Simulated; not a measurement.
**SmBeB₄: competing structures**

Method: DFT PBE, scalar-relativistic, plane waves, PAW, and for the lanthanide a 4f-in-core norm-conserving potential. Settings: cutoff 690 eV, Γ-centred meshes spaced at most about 0.3 Å⁻¹, and about 0.25 Å⁻¹ or finer for metals (2π included), Gaussian smearing. No spin polarisation.

Formation energies are uncorrected and refer to the elements' standard structures at the same level.

Temperature and zero-point effects are left out. Only the structures computed here compete, so a lower one can exist.

Invented guesses were relaxed alike, and ends that match in structure were merged. ΔE counts from the first row. Coordination counts B atoms around Be and Sm (those within 1.25 times the shortest such distance or 1.15 times the sum of covalent radii, 1.27 where that leaves under three; the shortest distance is added where it exceeds 1.18 times the sum of covalent radii). The ends were matched against large subsets of the Crystallography Open Database and the Materials Project, so a missing match doesn't prove that a structure is unreported.

```tsv
#	reached from	type and space group	atoms	Å³/atom	coordination	ΔE (meV/atom)	gap on mesh (eV)	in databases
1	ZrTaB4 type (P6/mmm)	P6/mmm (No. 191)	6	9.6	Sm 12, Be 12 from 2.3 Å	0	0.00	no match
2	TlBiF4 type (P4/mmm)	P4/mmm (No. 123)	6	11.9	Sm 8, Be 8	773	0.00	no match
3	MgInCu4 type (F-43m)	F-43m (No. 216)	6	11.1	Sm 12, Be 12 from 2.6 Å	925	0.00	no match
4	random cell	F-43m (No. 216)	6	22.4	Sm 4, Be 12 from 3.3 Å	1860	0.00	no match
```

The lowest: Space group P6/mmm (No. 191), hexagonal, a = 3.113 Å, c = 6.888 Å. Sm is surrounded by 12 B at 2.76 Å and 6 Sm at 3.11 Å; Be has 12 B at 2.25 Å; around B lie 3 B at 1.80 Å, 3 Be at 2.25 Å, 1 B at 2.71 Å and 3 Sm at 2.76 Å. Its energy over the elements is −0.06 eV/atom. It lies below the elements, which doesn't yet make it stable against other compounds or structures. An observed structure of this formula, if there is one, may be missing.

```
CELL_PARAMETERS angstrom
3.11330 0.00000 0.00000
-1.55665 2.69620 0.00000
0.00000 0.00000 6.88763
ATOMIC_POSITIONS crystal
Sm 0.00000 0.00000 0.00000
Be 0.00000 0.00000 0.50000
B 0.33333 0.66667 0.69669
B 0.33333 0.66667 0.30331
B 0.66667 0.33333 0.69669
B 0.66667 0.33333 0.30331
```

The second: Space group P4/mmm (No. 123), tetragonal, a = 3.447 Å, c = 5.989 Å. Sm is surrounded by 8 B at 2.75 Å; Be has 8 B at 1.93 Å; B has 1 B at 1.72 Å, 2 Be at 1.93 Å, 4 B at 2.44 Å and 2 Sm at 2.75 Å. Counting B atoms around Be and Sm, the first has Sm 12, Be 12 from 2.3 Å and the second has Sm 8, Be 8. The first holds B–B nets (shortest 1.80 Å); the second holds B–B pairs (shortest 1.72 Å). Cells relaxed within their symmetry can be saddle points. Some types were kept out of the candidates beforehand, so the set may lack a known form.

The lanthanide is trivalent by construction, without f bands, f moments or other valences. The reference runs of the other elements, and any phases without the lanthanide, used 420 eV, which shifts energies against them by under 10 meV/atom. The lanthanide's reference is the lowest of its hcp, dhcp and fcc cells.
